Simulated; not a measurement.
**Ti6Ge5: Ge-73 nuclear quadrupole resonance**

Cell: a measured structure from the Crystallography Open Database (COD) whose atoms were relaxed with PBE, the cell held.

Space group Ibam (No. 72); a = 7.9540, b = 16.9150, c = 5.2330 Å.

| site | Wyckoff | site symmetry | x | y | z |
| --- | --- | --- | --- | --- | --- |
| Ti1 | 8j | ..m | 0.1126 | 0.1417 | 0.0000 |
| Ti5 | 8j | ..m | 0.2423 | 0.4369 | 0.0000 |
| Ti9 | 8g | .2. | 0.5000 | 0.8085 | 0.2500 |
| Ge13 | 8j | ..m | 0.2992 | 0.2889 | 0.0000 |
| Ge17 | 8j | ..m | 0.4025 | 0.0679 | 0.0000 |
| Ge21 | 4a | 222 | 0.0000 | 0.0000 | 0.7500 |

One atom of each set is listed; the run and its k-mesh use a cell of 22 atoms with edges of 9.71, 9.71, 9.71 Å.

Method: Kohn–Sham DFT, PBEsol, plane waves and PAW, scalar-relativistic, 420 eV cutoff, Γ-centred 8×8×8 k-points, Fermi–Dirac smearing 0.05 eV.

Ge-73: I = 9/2, Q = -196.0 mb (year-2017 value). Static lattice, zero field.

Task: At which frequencies do the Ge-73 NQR lines lie?

Result: For I = 9/2 and η = 0 the lines are |C_Q|/24 times 1, 2, 3 and 4; η shifts the lowest up most. At large η the states mix, and weaker lines appear at sums of the main ones; lines under 5 % of the strongest are left out.

```
site  atoms  V_zz (10²¹ V/m²)  C_Q (MHz)     η        line frequencies (MHz)
Ge13      4            -11.11       52.7  0.58        4.19, 5.44, 6.13, 8.53
Ge17      4            -11.06       52.4  0.13        2.48, 4.29, 6.53, 8.73
Ge21      2             -9.89       46.9  0.90  4.52, 4.99, 6.62, 7.27, 9.51
```

At Ge17 V_zz points along its shortest bond, to Ti (within 11°).

With no gap above 0.1 eV, as in a metal, the gradients converge slowly in k; expect changes of a tenth or more on a denser mesh.

The run took 2.7 min of wall time (11 min of CPU time) and 4.2 GiB at its peak, on 4 threads of Arm Neoverse V1 (aarch64; 8 cores open to the job, memory cap 8.0 GiB, no GPU), a shared host with a load of 0.5 a core.
